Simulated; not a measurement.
# A free layer of MgBr2

An exercise on one series of results from a longer session: the logs are not shown, and one member is left open.

Computed with an electronic-structure code (DFT PBE+D3(BJ), scalar-relativistic, plane waves, PAW, unless a step's input says otherwise).

2 further runs of the same task are left out: 2 set aside as unsound or not needed.

**The system as given**

The structure is hexagonal, space group P-6m2 (No. 187). The conventional cell has a = 3.724 Å, b = 3.724 Å, c = 32.000 Å, α = 90.00°, β = 90.00°, γ = 120.00°. Around Mg (site symmetry -6m2) lie 6 Br at 2.72 Å. Around Br (site symmetry 3m) lie 3 Mg at 2.72 Å.

Coordinates:

```
Mg Br
1.0
     3.72400    0.00000    0.00000
    -1.86200    3.22508    0.00000
     0.00000    0.00000   32.00000
Mg Br
1 2
Direct
  0.00000 0.00000 0.50000
  0.33333 0.66667 0.55223
  0.33333 0.66667 0.44777
```

This is the layer as relaxed in an earlier run (-7494.7686 eV a cell), gap on the mesh 3.83 eV, ionisation potential 7.05 eV, electron affinity 3.22 eV.

The first run:

Along c the cell is not periodic, so the sheet has no images above or below.

The input, input.yaml:

```yaml
crystal:
  lattice:
    - [3.7240024052, 0.0, 0.0]
    - [-1.8620012026, 3.2250806867, 0.0]
    - [0.0, 0.0, 32.0]
  atoms:
    - { symbol: Mg, position: [0.0, 0.0, 0.5] }
    - { symbol: Br, position: [0.3333333333, 0.6666666667, 0.5522291936] }
    - { symbol: Br, position: [0.3333333333, 0.6666666667, 0.4477708064] }
  periodic: [true, true, false]
basis:
  ecutwfc: 420
kpoints:
  mp_grid: { grid: [9, 9, 1] }
  band_path:
    path:
      - [0, 0, 0]
      - [0.5, 0, 0]
      - [0.333333333333, 0.333333333333, 0]
      - [0, 0, 0]
    npoints: 16
hamiltonian:
  xc: pbe
  dispersion: d3bj
scf:
  occupations: { method: gaussian, width: 0.02 }
output:
  forces: true
  stress: true
  eigenvalues: true
  populations: true
  dos: { projected: true, de: 0.02, nscf_kmesh: { grid: [18, 18, 1] } }
  bader: true
```

Steps of the session up to this table: Electronic structure of the layer; Biaxial strain: +2 %; Biaxial strain: -2 %; +4 % Biaxial strain; Biaxial strain: -4 %; +7 % Biaxial strain.

One table of the session follows, with a row left open; its other results are not shown here.

It belongs to the step «The sheet under biaxial strain». 

```
strain (%)  energy (meV/cell)  thickness (Å)
        -4               81.9          3.386
        -2               19.3          3.364
         0                0.0          3.343
        +2               18.0          3.325
        +4                  ?              ?
        +7              194.5          3.291
```

Q: Estimate the row for strain (%) = +4 from the others.

Worked estimate for «energy (meV/cell)». A straight line through the neighbours (2, 18.0) and (7, 194.5) gives 18.0 + (194.5 − 18.0) × (4 − 2) / (7 − 2) = 88.6; a parabola fitted to 3 rows on both sides gives 66.1.

**Answer.** energy (meV/cell): 68.3; thickness (Å): 3.311. In «energy (meV/cell)» the line misses by +20.3 and the parabola by -2.2.

Limits of these values: Warnings in the runs' records: stress scf threshold loose.

Cost: 8 of the runs behind this (inputs of 3 atoms) took 18 to 49 s of wall time each (median 29 s), on one thread (processor not recorded). Of these: PBE+D3(BJ) cell relaxation, 18 s; PBE+D3(BJ) relaxation (5 runs), 26 to 49 s each; PBE+D3(BJ) single point, 49 s. The times give a sense of scale, and aren't a controlled comparison. The program was a development build.
